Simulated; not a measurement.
# SiW3: from a trial structure to a relaxed crystal

All numbers below come from DFT PBE, scalar-relativistic, plane waves, PAW. Cutoff 420 eV, Γ-centred k mesh, Gaussian smearing, no spin polarisation in the final step.

The start puts SiW3 on the Na3As structure type (P6_3/mmc, No. 194), with Si in place of As, W in place of Na, at a guessed volume.

```
CELL_PARAMETERS angstrom
4.58306 0.00000 0.00000
-2.29153 3.96905 0.00000
0.00000 0.00000 8.00673
ATOMIC_POSITIONS crystal
Si 0.33333 0.66667 0.25000
Si 0.66667 0.33333 0.75000
W 0.00000 0.00000 0.25000
W 0.00000 0.00000 0.75000
W 0.33333 0.66667 0.58330
W 0.66667 0.33333 0.08330
W 0.33333 0.66667 0.91670
W 0.66667 0.33333 0.41670
```

Cell and atoms relax at zero pressure; the relaxation can't lower the symmetry of the start. After a coarse first stage the cell is made exact in the group found at 0.06 Å.

The zero of energy is the elements' standard structures at the same level; no fitted shifts are applied.

Task: Which crystal results?

Result: It keeps P6_3/mmc (No. 194). The result has the Na3As structure. Conventional cell: a = 4.402 Å, c = 7.504 Å. Si has 5 W at 2.41–2.54 Å and 6 W at 2.87 Å; W on Wyckoff site b (2 atoms of the primitive cell) has 3 Si at 2.54 Å and 6 W at 2.87 Å; around W on Wyckoff site f (4 atoms of the primitive cell) lie 1 Si at 2.41 Å, 7 W at 2.69–2.87 Å and 3 Si at 2.87 Å.

```xyz
8
Lattice="4.4016 0.0000 0.0000 -2.2008 3.8119 0.0000 0.0000 0.0000 7.5037" Properties=species:S:1:pos:R:3 pbc="T T T"
Si    0.0000    2.5412    1.8759
Si    2.2008    1.2706    5.6277
W     0.0000    0.0000    1.8759
W     0.0000    0.0000    5.6277
W     0.0000    2.5412    4.2839
W     2.2008    1.2706    0.5321
W     0.0000    2.5412    6.9716
W     2.2008    1.2706    3.2197
```

Task: What are its volume, energy, density and gap?

Result: The volume per atom is 15.74 Å³. The density is 15.29 g/cm³ and the energy over the elements is 0.45 eV/atom. The gap on the 12×12×6 mesh is 0 eV (a metal).

The final run used a 12×12×6 mesh on its 8-atom cell and 0.10 eV smearing. The k mesh leaves about 4 meV/atom of noise in metals. Spin–orbit coupling is left out. A structure relaxed within its symmetry needn't be a true minimum.

Cost: 4 runs of about 5 core-minutes in all, on Intel Xeon Platinum 8259CL (Skylake/Cascade Lake) (shared hosts).